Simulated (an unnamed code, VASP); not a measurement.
## MgSe: VASP beside the unnamed code

```
CELL_PARAMETERS angstrom
3.39464 -3.96032 0.00000
3.39464 3.96032 0.00000
0.00000 0.00000 3.27799
ATOMIC_POSITIONS crystal
Mg 0.28000 0.28000 0.00000
Mg 0.72000 0.72000 0.00000
Se 0.78000 0.22000 0.50000
Se 0.22000 0.78000 0.50000
```

Change from the starting cell: species swapped into the VIr type (Cmmm, No. 65).

Alike in both runs: task relaxation of cell and atoms; functional PBE; k mesh 4 × 4 × 6; occupations gaussian, width 0.1 eV; no spin polarisation.

```csv
,VASP,unnamed code
version,VASP 6.6.1,unnamed code
potentials or method,"VASP PAW PBE potentials, release 64 (Mg, Se)","scalar-relativistic, plane waves, PAW"
plane-wave cutoff (eV),600,420
valence electrons in the cell,16,52
```

VASP gave:

| Quantity | Value |
| --- | --- |
| gap on the k mesh at the Fermi level, each at its own relaxed structure (eV) | none |
| relaxed volume (Å³/atom) | 20.45 |
| relaxed cell length with the largest relative difference (Å) | 3.437 |
| energy change over the relaxation (meV/atom) | -203 |

Question: Estimate the unnamed code's values.

Answer: gap on the k mesh at the Fermi level, each at its own relaxed structure (eV): none; relaxed volume (Å³/atom): 20.57; relaxed cell length with the largest relative difference (Å): 3.448; energy change over the relaxation (meV/atom): -203.

A gap of «none» marks a metal or a gap that the smearing closes. The two sets of potentials don't hold the same shells in valence.

Cost of the runs:

|  | VASP | unnamed code |
| --- | --- | --- |
| wall time | not given | 17 s |
| run on | 1 core | 1 thread |
| processor | Intel Xeon Platinum 8488C (Sapphire Rapids) | Intel Xeon 6975P-C (Granite Rapids) |
| launch command | `mpirun -np 1 vasp_std > vasp.out` | `dft run input.yaml --threads 1 --pin off --max-ram 2048MiB --backend cpu --events-out ev --progress --plain --runs-dir out` |

Each time is that of a single run on a shared host, so it is rough. The unnamed code's time covers its whole relaxation, of 6 steps. The unnamed code was a development build.
